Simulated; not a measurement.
# SiO₂ under strain — 17O NMR of the central transition

Cell: a COD entry (perhaps calculated rather than measured), relaxed with PBE at fixed cell and then changed (xy engineering shear strain of -2 %).

```
CELL_PARAMETERS angstrom
7.09000 -0.07090 0.00000
-0.07220 7.22000 0.00000
0.00000 0.00000 7.30000
ATOMIC_POSITIONS crystal
Si 0.50014 0.49964 0.46047
Si 0.99986 0.50036 0.96047
Si 0.49986 0.99964 0.03953
Si 0.00014 0.00036 0.53953
Si 0.70823 0.75035 0.74955
Si 0.79177 0.24965 0.24955
Si 0.29177 0.25035 0.75045
Si 0.20823 0.74965 0.25045
O 0.57682 0.67010 0.58529
O 0.92318 0.32990 0.08529
O 0.42318 0.17010 0.91471
O 0.07682 0.82990 0.41471
O 0.16572 0.08022 0.67152
O 0.33428 0.91978 0.17152
O 0.83428 0.58022 0.82848
O 0.66572 0.41978 0.32848
O 0.07563 0.66999 0.08679
O 0.42437 0.33001 0.58679
O 0.92437 0.16999 0.41321
O 0.57563 0.83001 0.91321
O 0.66630 0.07890 0.17097
O 0.83370 0.92110 0.67097
O 0.33370 0.57890 0.32903
O 0.16630 0.42110 0.82903
```

Atoms are numbered from 1 in the order listed; like atoms form one site, named after its first atom.

The numbers come from a DFT calculation (PBE, plane waves and PAW (field gradients read without the response of the frozen cores, which leaves them typically 4 to 6 % off), scalar-relativistic, 420 eV cutoff, Γ-centred 3×3×3 k-points, Fermi–Dirac smearing 0.02 eV).

17O has I = 5/2 and Q = -25.58 mb (Pyykkö 2018); at 11.7 T its Larmor frequency is ν₀ = 67.6 MHz. Only the quadrupole interaction is simulated: positions count from each site's isotropic chemical shift, and shift anisotropy, dipolar and J coupling are left out.

Task: What does the 17O spectrum (static powder) show for each site?

Result: 

```json
{"site": "O9", "first shell": "2 Si at 1.62 Å, angle 151°", "C_Q (MHz)": "-6.27", "η": "0.10", "P_Q (MHz)": "6.28", "δ_QIS (ppm)": "-51.9", "breadth (kHz)": "19.8"}
{"site": "O11", "first shell": "2 Si at 1.63 Å, angle 151°", "C_Q (MHz)": "-6.56", "η": "0.09", "P_Q (MHz)": "6.57", "δ_QIS (ppm)": "-56.7", "breadth (kHz)": "21.4"}
{"site": "O13", "first shell": "2 Si at 1.61–1.62 Å, angle 151°", "C_Q (MHz)": "-6.23", "η": "0.14", "P_Q (MHz)": "6.25", "δ_QIS (ppm)": "-51.3", "breadth (kHz)": "20.2"}
{"site": "O15", "first shell": "2 Si at 1.63–1.64 Å, angle 152°", "C_Q (MHz)": "-6.60", "η": "0.10", "P_Q (MHz)": "6.61", "δ_QIS (ppm)": "-57.4", "breadth (kHz)": "22.0"}
{"site": "O21", "first shell": "2 Si at 1.61–1.62 Å, angle 150°", "C_Q (MHz)": "-6.22", "η": "0.14", "P_Q (MHz)": "6.24", "δ_QIS (ppm)": "-51.3", "breadth (kHz)": "20.2"}
{"site": "O23", "first shell": "2 Si at 1.63–1.64 Å, angle 151°", "C_Q (MHz)": "-6.59", "η": "0.10", "P_Q (MHz)": "6.61", "δ_QIS (ppm)": "-57.4", "breadth (kHz)": "22.0"}
```

δ_QIS = −(ν_Q²/30ν₀²)[I(I+1) − 3/4](1 + η²/3) × 10⁶ ppm with ν_Q = 3|C_Q|/[2I(2I−1)]; it falls as 1/B₀² in ppm, and the breadth as 1/B₀ in kHz.

At O9, O11, O13, O15, O21 and O23 V_zz runs parallel to the line that joins its two neighbours (within 2°) in each case.

The atoms aren't relaxed in the changed cell (largest force 0.7 eV/Å).

Cost: the run behind this (24 atoms in its input) needed 41 s of wall time on one thread of Intel Xeon Platinum 8259CL (Skylake/Cascade Lake), with a peak memory of 0.7 GiB. Command: `dft run input.yaml --threads 1 --pin off --max-ram 3072MiB --backend cpu --events-out ev --progress --plain --runs-dir out`. The host was shared with other jobs. The program was a development build.
